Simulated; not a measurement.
## LuPO4 (scheelite structure)

Level of theory: DFT, PBE, scalar-relativistic, no spin polarisation; plane waves to 420 eV with PAW datasets, Γ-centred 8×8×8 mesh, 0.05 eV Gaussian smearing; PAW files: the program's generated set soft_2.

```yaml
crystal:
  lattice:
    - [-2.40187, 2.40187, 5.58031]
    - [2.40187, -2.40187, 5.58031]
    - [2.40187, 2.40187, -5.58031]
  atoms:
    - { symbol: P, position: [0.25000, 0.75000, 0.50000] }
    - { symbol: P, position: [0.50000, 0.50000, 0.00000] }
    - { symbol: Lu, position: [0.75000, 0.25000, 0.50000] }
    - { symbol: Lu, position: [0.00000, 0.00000, 0.00000] }
    - { symbol: O, position: [0.08009, 0.95395, 0.38612] }
    - { symbol: O, position: [0.56783, 0.69396, 0.61388] }
    - { symbol: O, position: [0.70395, 0.81783, 0.37387] }
    - { symbol: O, position: [0.44396, 0.33009, 0.62613] }
    - { symbol: O, position: [0.66991, 0.29605, 0.11388] }
    - { symbol: O, position: [0.18217, 0.55604, 0.88612] }
    - { symbol: O, position: [0.04605, 0.43217, 0.12613] }
    - { symbol: O, position: [0.30604, 0.91991, 0.87387] }
```

The compound is reported in the structure type of the start.

The geometry was relaxed with PBE and stays fixed; the gap of the first row includes a band path, the others are on their meshes. A negative pressure means that the level wants a smaller cell.

```tsv
level	k-mesh	gap (eV)	P (GPa)	f electrons (Löwdin)	rough cost (core-min)
PBE	8×8×8	5.81	0.0	14.00	–
r²SCAN	8×8×8, 500 eV	6.43	-6.7	14.00	1.9
PBEsol	8×8×8	5.70	-6.2	14.00	1
```

Question: What do the gap and the pressure become under LDA (8×8×8)?

Answer: Gap 5.62 eV, pressure -12.4 GPa; cost roughly 60 core-seconds.

Question: What do the gap and the pressure become under PBE with spin–orbit coupling (8×8×8)?

Answer: Gap 5.80 eV, pressure -0.1 GPa; cost roughly 10 core-minutes.

**Reading the ladder.**

To first order a pressure P at this geometry moves the equilibrium volume by ΔV/V ≈ P/B0, with B0 = 155 GPa from PBE's equation of state: r²SCAN −6.75/155.3 = −4.3 %, about 10.3 Å³/atom; PBEsol −6.15/155.3 = −4.0 %, about 10.3 Å³/atom; LDA −12.42/155.3 = −8.0 %, about 9.9 Å³/atom (from 10.73). These are estimates, not relaxations, and those over 6 % overshoot where the cell shrinks, since it stiffens.

The pressures rise from LDA over PBEsol to PBE. The gradient terms favour an uneven density and so weaken the binding; PBEsol's are smaller than PBE's, and LDA has none.

Spin–orbit coupling leaves the gap on the mesh nearly as it is, so the states at the edges carry little orbital momentum on heavy atoms, or both edges shift alike.

Semilocal functionals underestimate band gaps, commonly by a third or more.

Pressures are a third of the stress tensor's trace; costs are rough, on shared cores (Intel(R) Xeon(R) Platinum 8259CL CPU @ 2.50GHz (Skylake/Cascade Lake)).
